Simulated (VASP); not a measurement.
# A VASP 6.6.1 relaxation on CuCl

INCAR

```
ISYM = 1
ISIF = 3
PREC = Accurate
LCHARG = .FALSE.
EDIFF = 1E-7
SIGMA = 0.02
LASPH = .TRUE.
NELM = 120
GGA = CA
LWAVE = .FALSE.
EDIFFG = -5E-3
ISMEAR = -1
NBANDS = 16
IBRION = 2
ENCUT = 600
LREAL = .FALSE.
NSW = 40
```

KPOINTS

```
KPOINTS created by Atomic Simulation Environment
0
Gamma
8 8 8
0 0 0
```

POSCAR

```
Cu Cl
 1.0000000000000000
     0.0000000000000000    2.5691621960613538    2.5691621960613533
     2.5691621960613538    0.0000000000000000    2.5691621960613533
     2.5691621960613538    2.5691621960613538   -0.0000000000000000
 Cu  Cl
   1   1
Cartesian
  0.0000000000000000  0.0000000000000000  0.0000000000000000
  2.5691621960613533  2.5691621960613533  2.5691621960613529
```

The recommended LDA PAW datasets give the neutral cell 18 valence electrons.

Command

```
mpirun -np 1 vasp_std
```

OSZICAR

```
N       E                     dE             d eps       ncg     rms          rms(c)
DAV:   1     0.115546941982E+03    0.11555E+03   -0.94669E+03   952   0.166E+03
DAV:   2     0.192349552043E+01   -0.11362E+03   -0.10433E+03  1000   0.290E+02
DAV:   3    -0.736911943452E+01   -0.92926E+01   -0.91427E+01  1232   0.833E+01
DAV:   4    -0.757064234941E+01   -0.20152E+00   -0.20121E+00  1072   0.114E+01
DAV:   5    -0.757762440245E+01   -0.69821E-02   -0.69811E-02  1392   0.236E+00    0.755E+00
DAV:   6    -0.745553280551E+01    0.12209E+00   -0.12913E+00  1168   0.283E+01    0.374E+00
DAV:   7    -0.739672539234E+01    0.58807E-01   -0.43294E-01  1016   0.168E+01    0.242E+00
DAV:   8    -0.739044961968E+01    0.62758E-02   -0.10998E-02  1520   0.213E+00    0.545E-01
DAV:   9    -0.739005855065E+01    0.39107E-03   -0.22131E-03  1384   0.883E-01    0.724E-02
DAV:  10    -0.739004843033E+01    0.10120E-04   -0.16608E-04  1464   0.219E-01    0.227E-02
...
   2 F= -.74994386E+01 E0= -.74994386E+01  d E =-.109387E+00
       N       E                     dE             d eps       ncg     rms          rms(c)
DAV:   1    -0.749998847934E+01   -0.54989E-03   -0.86016E-03   928   0.193E+00    0.191E-01
DAV:   2    -0.749959287745E+01    0.39560E-03   -0.35220E-03   928   0.158E+00    0.588E-02
DAV:   3    -0.749946653161E+01    0.12635E-03   -0.55082E-04   928   0.702E-01    0.320E-02
DAV:   4    -0.749945259036E+01    0.13941E-04   -0.43981E-05  1408   0.811E-02    0.146E-02
DAV:   5    -0.749945013279E+01    0.24576E-05   -0.35655E-06  1448   0.412E-02    0.416E-03
DAV:   6    -0.749944966440E+01    0.46839E-06   -0.73939E-07  1208   0.777E-03    0.221E-03
DAV:   7    -0.749944966740E+01   -0.30075E-08   -0.26665E-08   496   0.183E-03
   3 F= -.74994497E+01 E0= -.74994497E+01  d E =-.109398E+00
```

From OUTCAR

```
k-points           NKPTS =     29   k-points in BZ     NKDIM =     29   number of bands    NBANDS=     16

   NELECT =      18.0000    total number of electrons

   dimension x,y,z NGX =    30 NGY =   30 NGZ =   30
   dimension x,y,z NGXF=    60 NGYF=   60 NGZF=   60

  energy-cutoff  :      600.00
  volume of cell :       30.01
      direct lattice vectors                 reciprocal lattice vectors
    -0.000000000  2.466412795  2.466412795    -0.202723567  0.202723567  0.202723567
     2.466412795 -0.000000000  2.466412795     0.202723567 -0.202723567  0.202723567
     2.466412795  2.466412795  0.000000000     0.202723567  0.202723567 -0.202723567

 k-points in reciprocal lattice and weights: KPOINTS created by Atomic Simulation Env
   0.00000000  0.00000000  0.00000000       0.002
   0.12500000  0.00000000  0.00000000       0.016
   0.25000000  0.00000000  0.00000000       0.016
   0.37500000  0.00000000  0.00000000       0.016
   0.50000000  0.00000000  0.00000000       0.008
   0.12500000  0.12500000  0.00000000       0.012
   0.25000000  0.12500000  0.00000000       0.047
   0.37500000  0.12500000  0.00000000       0.047
   ...

 E-fermi :   6.9198

 k-point     1 :       0.0000    0.0000    0.0000
  band No.  band energies     occupation
      1     -11.1683      2.00000
      2       2.9202      2.00000
      3       2.9202      2.00000
      4       2.9202      2.00000
      5       4.5092      2.00000
      6       4.5092      2.00000
      7       4.5092      2.00000
      8       4.5549      2.00000
      9       4.5549      2.00000
     10       7.2322      0.00000
     11      16.1117      0.00000
     12      16.1117      0.00000
     13      16.1117      0.00000
     14      19.1157      0.00000
     15      19.4374      0.00000
     16      19.4374      0.00000

 k-point     2 :       0.1250    0.0000    0.0000
  band No.  band energies     occupation
      1     -11.0343      2.00000
      2       1.8976      2.00000
      3       2.5432      2.00000
      4       2.5432      2.00000
      5       4.5811      2.00000
      6       4.5811      2.00000
      7       4.6576      2.00000
      8       4.9917      2.00000
      9       4.9917      2.00000
     10       8.1450      0.00000
     11      14.8834      0.00000
     12      15.9218      0.00000
     13      15.9218      0.00000
     14      17.6314      0.00000
     15      17.6314      0.00000
     16      19.2589      0.00000

 k-point     3 :       0.2500    0.0000    0.0000
  band No.  band energies     occupation
      1     -10.6816      2.00000
      2       0.2353      2.00000
      3       1.9636      2.00000
      4       1.9636      2.00000
      5       4.7483      2.00000
      6       4.7483      2.00000
      7       4.8395      2.00000
      8       5.7452      2.00000
      9       5.7452      2.00000
     10       9.4990      0.00000
     11      13.6266      0.00000
     12      14.4842      0.00000
     13      14.4842      0.00000
     14      18.0497      0.00000
     15      18.0497      0.00000
     16      18.9262      0.00000

 ...

  Total       -0.0062245     -0.0062245     -0.0062245      0.0000000      0.0000000     -0.0000000
  in kB       -0.3323420     -0.3323420     -0.3323420      0.0000000      0.0000000     -0.0000000
  external PRESSURE =      -0.3323420 kB  Pullay stress =       0.0000000 kB

 POSITION                                       TOTAL-FORCE (eV/Angst)
 -----------------------------------------------------------------------------------
      0.00000      0.00000      0.00000        -0.000000      0.000000     -0.000000
      2.46641      2.46641      2.46641         0.000000     -0.000000      0.000000
 -----------------------------------------------------------------------------------
    total drift:                               -0.000000      0.000000      0.000000

  FREE ENERGIE OF THE ION-ELECTRON SYSTEM (eV)
  ---------------------------------------------------
  free  energy   TOTEN  =        -7.4994496674 eV

  energy  without entropy=       -7.4994496579  energy(sigma->0) =       -7.49944966
```

| ionic step | ΔE (meV/atom) | volume (Å³) | largest force (eV/Å) | pressure (GPa) | electronic steps |
| --- | --- | --- | --- | --- | --- |
| 1 | 0.0 | 33.92 | 0.000 | -7.92 | 14 |
| 2 | -54.7 | 29.96 | 0.000 | 0.13 | 15 |
| 3 | -54.7 | 30.01 | 0.000 | -0.03 | 7 |

It converged. Results: relaxed cell vector lengths 3.488, 3.488, 3.488 Å; relaxed cell volume 30.01 Å³.

 The volume moved far on the plane waves of the start cell, so a restart from CONTCAR is due.

On sound settings the LDA relaxation ends at 30.01 Å³.

The run took about 58 s on one core of a shared host (Intel Xeon Platinum 8488C) and held 0.16 GiB at most.
